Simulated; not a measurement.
# CsS: one crystal by all-electron and frozen-core methods

Does the method matter for CsS? The same cell, functional and mesh are run with LAPW, all electrons, PAW with frozen cores and datasets made for this crystal.

Method: DFT PBE, scalar-relativistic.

### Step 1. The starting structure

It takes space group Immm (No. 71, orthorhombic). Conventional cell: a = 5.232 Å, b = 6.992 Å, c = 9.615 Å, α = 90.00°, β = 90.00°, γ = 90.00°. Cs (site symmetry mm2) is surrounded by 6 S at 3.52 to 3.65 Å. Around S (site symmetry m2m) lie 1 S at 2.10 Å.

Coordinates:

```cif
data_structure
_symmetry_space_group_name_H-M 'P 1'
_symmetry_Int_Tables_number 1
_cell_length_a 6.4944
_cell_length_b 6.4944
_cell_length_c 6.4944
_cell_angle_alpha 132.492
_cell_angle_beta 114.863
_cell_angle_gamma 84.494
_cell_volume 175.87
loop_
_atom_site_label
_atom_site_type_symbol
_atom_site_fract_x
_atom_site_fract_y
_atom_site_fract_z
_atom_site_occupancy
Cs1 Cs 0.78130 0.28130 0.50000 1
Cs2 Cs 0.21870 0.71870 0.50000 1
S1 S 0.84950 0.00000 0.84950 1
S2 S 0.15050 0.00000 0.15050 1
```

The structure is an experimental refinement, used without relaxation.

Atoms are numbered in the order of the input: Cs1, Cs2, S3, S4.

### Step 2. LAPW, all electrons

Input file input.yaml:

```yaml
crystal:
  lattice:
    - [-2.616, 3.496, 4.8075]
    - [2.616, -3.496, 4.8075]
    - [2.616, 3.496, -4.8075]
  atoms:
    - { symbol: Cs, position: [0.7813, 0.2813, 0.5] }
    - { symbol: Cs, position: [0.2187, 0.7187, 0.5] }
    - { symbol: S, position: [0.8495, 0.0, 0.8495] }
    - { symbol: S, position: [0.1505, 0.0, 0.1505] }
kpoints:
  mp_grid: { grid: [4, 5, 6] }
  band_path:
    path:
      - [0.0, 0.0, 0.0]
      - [0.5, 0.5, -0.5]
      - [0.324024742, 0.675975258, -0.324024742]
      - [-0.324024742, 0.324024742, 0.324024742]
      - [0.0, 0.0, 0.0]
      - [0.3822039012, -0.3822039012, 0.3822039012]
      - [0.6177960988, 0.3822039012, -0.3822039012]
      - [0.5, 0.5, -0.5]
      - [0.0, 0.0, 0.0]
    npoints: 8
scf:
  occupations: { method: fermi_dirac, width: 0.02 }
hamiltonian:
  xc: pbe
  pseudopotentials: { kind: all_electron, lapw: { basis_error: 0.001 } }
output:
  forces: true
  stress: true
  eigenvalues: true
  populations: true
  dos: { projected: true, de: 0.2, e_range: [-14, 8] }
```

### Step 3. PAW with frozen cores

input.yaml, as its differences from that of step 2:

```diff
@@ -28,3 +28,3 @@
   xc: pbe
-  pseudopotentials: { kind: all_electron, lapw: { basis_error: 0.001 } }
+  pseudopotentials: { kind: paw }
 output:
@@ -33,3 +33,5 @@
   eigenvalues: true
+  efg: { contact_densities: true }
   populations: true
+  bader: true
   dos: { projected: true, de: 0.2, e_range: [-14, 8] }
```

### Step 4. Datasets made for this crystal

input.yaml, as its differences from that of step 3:

```diff
@@ -28,3 +28,3 @@
   xc: pbe
-  pseudopotentials: { kind: paw }
+  pseudopotentials: { kind: all_electron, datasets: crystal }
 output:
@@ -34,4 +34 @@
   efg: { contact_densities: true }
-  populations: true
-  bader: true
-  dos: { projected: true, de: 0.2, e_range: [-14, 8] }
```

(Steps that only read results are left out.)

Before running it: what results should come out? Wanted: pressure; gap; largest force; Bader charges.

The runs gave:

| quantity | value |
| --- | --- |
| pressure | LAPW 0.17, PAW 0.16, crystal datasets 0.16 GPa |
| gap (LAPW) | 1.79 eV, indirect from Γ to Γ–Y0 |
| largest force | LAPW 0.383, PAW 0.383, crystal datasets 0.384 eV/Å |
| Bader charges (PAW) | Cs1 +0.78, S3 -0.78 e |

In words: The pressure is within half a GPa of zero, so the volume is close to equilibrium at this level. A gap opens: 1.79 eV, indirect from Γ to Γ–Y0. Spin-orbit coupling is left out, though the cell holds Cs. S 3p states make 98 % of the projected weight in the top eV of the valence band. The projection holds only the atomic shells that the datasets carry (Cs 6s, Cs 5p, S 3s, S 3p in this range). PAW lies less than 0.01 GPa from LAPW in pressure and less than 0.01 eV in the gap. The forces differ by at most 1 meV/Å in a component, on a largest force of 0.383 eV/Å. LAPW took about 3 times as long as PAW (2.4 min against 41 s, on a shared host and with the outputs that each input asks for). The k mesh doesn't keep the crystal's whole symmetry, which leaves small spurious terms.

The gaps are Kohn-Sham values of a semilocal functional, not quasiparticle or optical gaps.
